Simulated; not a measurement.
A relaxed cell of AlGa2Sb3 is given with its symmetry left out. The cell was found from a structure generator's guess, not taken from experiment.

Theory: DFT PBE, scalar-relativistic, plane waves, PAW. Cutoff 420 eV, Γ-centred mesh, Gaussian smearing, no spin polarisation.

```
Al Ga Sb
1.0
     4.38285    0.00000    0.00000
    -2.19142    3.79566    0.00000
     0.00000    0.00000   21.66410
Al Ga Sb
2 4 6
Direct
  0.00000 0.00000 0.16662
  0.00000 0.00000 0.83319
  0.00000 0.00000 0.50019
  0.66667 0.33333 0.00034
  0.66667 0.33333 0.33378
  0.66667 0.33333 0.66674
  0.00000 0.00000 0.29165
  0.00000 0.00000 0.62486
  0.00000 0.00000 0.95821
  0.66667 0.33333 0.12488
  0.66667 0.33333 0.45835
  0.66667 0.33333 0.79140
```

Energies over the elements count from the elements' standard structures at the same level, with no fitted energy shifts.

**Question.** Find its symmetry and describe it.

**Answer.** P3m1 (No. 156), with Al and Ga ordered on wurtzite sites. Conventional cell: a = 4.383 Å, c = 21.664 Å. Al on its first site has 4 Sb at 2.69–2.71 Å; Al on its second site has 4 Sb at 2.69–2.71 Å; around Ga on its first site lie 4 Sb at 2.69–2.70 Å; around Sb on its first site lie 3 Ga at 2.69 Å and 1 Al at 2.71 Å; 8 more sites not described.

**Question.** What is its formation energy per atom?

**Answer.** −0.16 eV/atom. It lies below the elements, which doesn't yet make it stable against other compounds or structures.

**Question.** Is it a metal?

**Answer.** There is no gap on the 12×12×2 mesh, but valence and conduction bands meet within 0.015 eV, so at this level it has a zero gap rather than a metal's Fermi surface.

The last run used a 12×12×2 mesh (in the run's order of axes) for its 12-atom cell and Gaussian smearing of 0.10 eV. These runs have no spin–orbit coupling, which can matter for Sb. The zero gap may come from the functional, which often closes small gaps. A later test with randomly moved atoms came back to the same energy, though modes that don't fit the test's cell weren't probed.

Wall time of the runs with 12 atoms in the input, where recorded: PBE single point, 9.4 s; PBE cell relaxation, 70 s. They ran on 4 threads of Intel Xeon Platinum 8259CL (Skylake/Cascade Lake). Launch command: `dft run input.yaml --threads 4 --pin off --max-ram 8192MiB --backend cpu --events-out ev --progress --plain --runs-dir out`. The times give a sense of scale, and aren't a controlled comparison. The hosts were shared, and the program was a development build.
